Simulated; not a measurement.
# SrSi (CrB type): exact exchange against the cheap answer (a further series)

Aim: see how the gap and pressure of SrSi (CrB type) move with the amount and range of exact exchange, and what each run costs.

Computed with an electronic-structure code (DFT at several levels, plane waves, PAW, unless a step's input says otherwise).

3 further runs of the same task are left out: 1 for a known fault of the program, 1 that didn't finish, 1 set aside as unsound or not needed.

## Step 1: The starting structure

It takes space group Cmcm (No. 63, orthorhombic). Conventional cell: a = 4.779 Å, b = 11.389 Å, c = 4.062 Å, α = 90.00°, β = 90.00°, γ = 90.00°. Around Sr (site symmetry m2m) lie 7 Si at 3.25 to 3.38 Å. Si (site symmetry m2m) has 2 Si at 2.49 Å and 7 Sr at 3.25 to 3.38 Å as nearest neighbours.

As a file:

```
Sr Si
1.0
     2.38953   -5.69432    0.00000
     2.38953    5.69432    0.00000
     0.00000    0.00000    4.06205
Sr Si
2 2
Direct
  0.86048 0.13952 0.25000
  0.13952 0.86048 0.75000
  0.56331 0.43669 0.25000
  0.43669 0.56331 0.75000
```

At PBE, an earlier run found 0.21 GPa for this cell of 27.636 Å³/atom (6×6×6 mesh), metallic.

The cell stays fixed from here on.

Levels to run, all on a 4×4×4 mesh: PBE0 form (fraction 0.2); HSE06 form (screening 0.6 Å⁻¹). Hardware: 4 threads of Arm Neoverse N1, shared host.

An earlier series ran PBE on this mesh: volume 27.636 Å³/atom, pressure 0.22 GPa, metallic.

## Step 2: PBE0 form (fraction 0.2)

Contents of input.yaml:

```yaml
crystal:
  lattice:
    - [2.3895285394, -5.694319923, 0.0]
    - [2.3895285394, 5.694319923, 0.0]
    - [0.0, 0.0, 4.062045731]
  atoms:
    - { symbol: Sr, position: [0.8604816935, 0.1395183065, 0.25] }
    - { symbol: Sr, position: [0.1395183065, 0.8604816935, 0.75] }
    - { symbol: Si, position: [0.5633110296, 0.4366889704, 0.25] }
    - { symbol: Si, position: [0.4366889704, 0.5633110296, 0.75] }
basis:
  ecutwfc: 420
  ecutrho_ratio: 4
kpoints:
  mp_grid: { grid: [4, 4, 4] }
hamiltonian:
  xc: { exchange: pbe, correlation: pbe, exx: { coeff: 0.2 } }
scf:
  occupations: { method: gaussian, width: 0.05 }
  n_extra_bands: 11
output:
  forces: true
  stress: true
  eigenvalues: true
  populations: true
  dos: { projected: true, de: 0.02 }
```

On the command line:

```
$ dft run input.yaml --threads 4 --pin off --max-ram 6144MiB --backend cpu --events-out ev --progress --plain --runs-dir out
```

After this run come: HSE06 form (screening 0.6 Å⁻¹).

Before running it: what results should come out? Wanted: for each run, exact exchange; change of gap; pressure.

**Answer**, as computed:

| level | exact exchange | gap on the mesh (eV) | change of gap (eV) | pressure (GPa) | wall time | CPU time |
| --- | --- | --- | --- | --- | --- | --- |
| PBE (earlier series) | 0.00 | metal | 0 | 0.2 | 2.4 s | 7.6 s |
| PBE0 form (fraction 0.2) | 0.20 | metal | 0 | -0.3 | 53 s | 3.2 min |
| HSE06 form (screening 0.6 Å⁻¹) | 0.25 | metal | 0 | 0.1 | 38 s | 2.2 min |

Changes count from PBE. Times are on 4 threads of Arm Neoverse N1, shared host; the hybrid runs also made densities of states.

Every hybrid shown leaves the cell metallic on this mesh. The pressure spans -0.3 to 0.2 GPa, negative where a level wants a smaller cell on this coarse mesh, whose own error is in all of them. «metal» means no gap on the mesh; bands that overlap can still move apart without opening one. The median run with exact exchange took 21 times the CPU time of the cheap one. Gaps are over this coarse mesh alone, and total energies of different levels can't be compared. The program warned that the SCF threshold is loose for the stress of this hybrid run. For a metal under a hybrid functional this mesh is coarse.
